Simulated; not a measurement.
Space group P-6m2 (No. 187). a = 2.922 Å, b = 2.922 Å, c = 2.847 Å, α = 90.00°, β = 90.00°, γ = 120.00°
| atom | site | symmetry | x | y | z |
| --- | --- | --- | --- | --- | --- |
| W | 1a | -6m2 | 0.0000 | 0.0000 | 0.0000 |
| C | 1d | -6m2 | 0.3333 | 0.6667 | 0.5000 |

Equation of state of this WC structure (not necessarily the ground state), with shape and atoms relaxed at each volume where symmetry leaves them free. It has no gap at any of these volumes. Level of theory: DFT PBE, scalar-relativistic, plane waves, PAW.

Cutoff 420 eV; k points 18×18×16 on the computed 2-atom cell (Γ-centred); Gaussian smearing, width 0.10 eV; no spin polarisation.

| V (Å³/atom) | E − E(largest V) (meV/atom) | P (GPa) |
| --- | --- | --- |
| 9.262 | 119.92 | 64.06 |
| 9.577 | 13.86 | 44.06 |
| 9.893 | -55.72 | 27.00 |
| 10.209 | -94.19 | 12.44 |
| 10.525 | -106.11 | 0.01 |
| 10.840 | -95.38 | -10.61 |
| 11.156 | -65.31 | -19.66 |
| 11.577 | 0.00 | -29.68 |

Task: Fit a third-order Birch–Murnaghan equation, E = E0 + (9V0B0/16)·[(x − 1)³B0' + (x − 1)²(6 − 4x)] with x = (V0/V)^(2/3), to E(V).

Result: V0 = 10.52 Å³/atom, B0 = 382 GPa, B0' = 4.3.

Spin-orbit coupling is left out, which matters for the bands of heavy elements.

The cell was reached from a generator's guess, though it ends in a space group that the part of the Crystallography Open Database at hand lists for this formula.

Of two of the runs behind this (PBE cell relaxation; inputs of 2 atoms), the shorter needed 45 s of wall time and the longer 62 s, on one thread of Arm Neoverse V2. Launch command: `dft run input.yaml --threads 1 --pin off --max-ram 2560MiB --backend cpu --events-out ev --progress --plain --runs-dir out`. The hosts were shared with other jobs. The program was a development build.
